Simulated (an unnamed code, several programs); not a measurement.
Rb₂ICl, ordered on the rocksalt lattice (R-3m) with 4 atoms a cell, relaxed with PBE in the unnamed code (plane waves, PAW): it is trigonal, R-3m (No. 166); conventional cell a = 4.987 Å, c = 24.786 Å, 44.48 Å³ an atom. Cl is surrounded by 6 Rb at 3.42 Å; I is surrounded by 6 Rb at 3.68 Å; Rb is surrounded by 3 Cl at 3.42 Å and 3 I at 3.68 Å. The cell was then scaled with its shape and fractional coordinates held, which makes it stiffer than a relaxed compression. These are computed values for a spin-unpolarised cell that may be hypothetical; none is a measurement.

```csv
V (Å³/atom),E (meV/atom)
41.813,6.58
44.482,0.00
45.816,1.31
47.151,5.04
```

Task: Pass a cubic E = c₀ + c₁u + c₂u² + c₃u³, with u = V − 44.816 Å³, through these points.

Result: c₀ = 0.07, c₁ = +0.488, c₂ = 0.781, c₃ = -0.0341 (meV and Å³).

Task: Where is the minimum, and what bulk modulus follows?

Result: dE/du = 0 at u = -0.306, so V₀ = 44.51 Å³. B = V₀ d²E/dV² = 44.51 × (2c₂ + 6c₃u) = 44.51 × 1.626 = 72 meV/Å³, and 1 meV/Å³ is 0.16022 GPa: 12 GPa. A third-order Birch-Murnaghan fit to all five points gives 44.50 Å³ and 11 GPa.

Task: Predict the energy and the pressure at the withheld volume, 43.148 Å³.

Result: With u = -1.668: E ≈ 1.59 meV and P = −dE/dV ≈ +0.39 GPa. The run gives 1.57 meV and, from its stress, +0.38 GPa.

Run times: 5 of the runs behind this (PBE single point; inputs of 4 atoms) took 3.8 to 4.3 s of wall time each (median 4.1 s), on 2 threads of Arm Neoverse V1. Launch command: `dft run input.yaml --threads 2 --pin off --max-ram 2764MiB --backend cpu --events-out ev --progress --plain --runs-dir out`. The hosts were shared, so the times are rough. The unnamed code was a development build.
